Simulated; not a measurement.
# YP (zincblende structure)

Method: PBE, scalar-relativistic; no spin polarisation; PAW, 420 eV, 4×4×4 k-mesh, Gaussian smearing of 0.05 eV; PAW files: the program's generated set soft_2.

```
CELL_PARAMETERS angstrom
0.00000 6.29055 6.29055
6.29055 0.00000 6.29055
6.29055 6.29055 0.00000
ATOMIC_POSITIONS crystal
Y 0.00000 0.00000 0.00000
P 0.12500 0.12500 0.12500
Y 0.00000 0.00000 0.50000
P 0.12500 0.12500 0.62500
Y 0.00000 0.50000 0.00000
P 0.12500 0.62500 0.12500
Y 0.00000 0.50000 0.50000
P 0.12500 0.62500 0.62500
Y 0.50000 0.00000 0.00000
P 0.62500 0.12500 0.12500
Y 0.50000 0.00000 0.50000
P 0.62500 0.12500 0.62500
Y 0.50000 0.50000 0.00000
P 0.62500 0.62500 0.12500
Y 0.50000 0.50000 0.50000
P 0.62500 0.62500 0.62500
```

The start was a prototype's sites filled with these elements. The Crystallography Open Database lists the compound in space group Fm-3m (rock salt), so this is a trial structure.

The cell above (space group F-43m at a tolerance of 0.05 Å) comes from a relaxation within its symmetry on a finer mesh. All atoms were then moved at random (spread 0.15 Å) and the cell was relaxed without symmetry.

Does the structure survive?

Nothing lower is found: the energy ends within 0.1 meV/atom of the undisturbed cell, though at a tolerance of 0.05 Å the end reads as I-4m2, so the landscape is flat or the relaxation stopped short. The test covers only distortions that fit this cell.

step (a selection, trial steps included), E − E(end) (meV/atom) and a bar:
```
        1      190.2 ##############################
        2       19.5 ###
        3        1.8 
        4        0.0 
        5        0.0
```

Wall time of the runs with 16 atoms in the input, where recorded: PBE single point, 13 s; PBE cell relaxation, 9.3 min. They ran on 2 threads of Arm Neoverse V1. Launch command: `dft run input.yaml --threads 2 --pin off --max-ram 2662MiB --backend cpu --events-out ev --progress --plain --runs-dir out`. Each time covers all that its run computed. The hosts were shared with other jobs. The program was a development build.
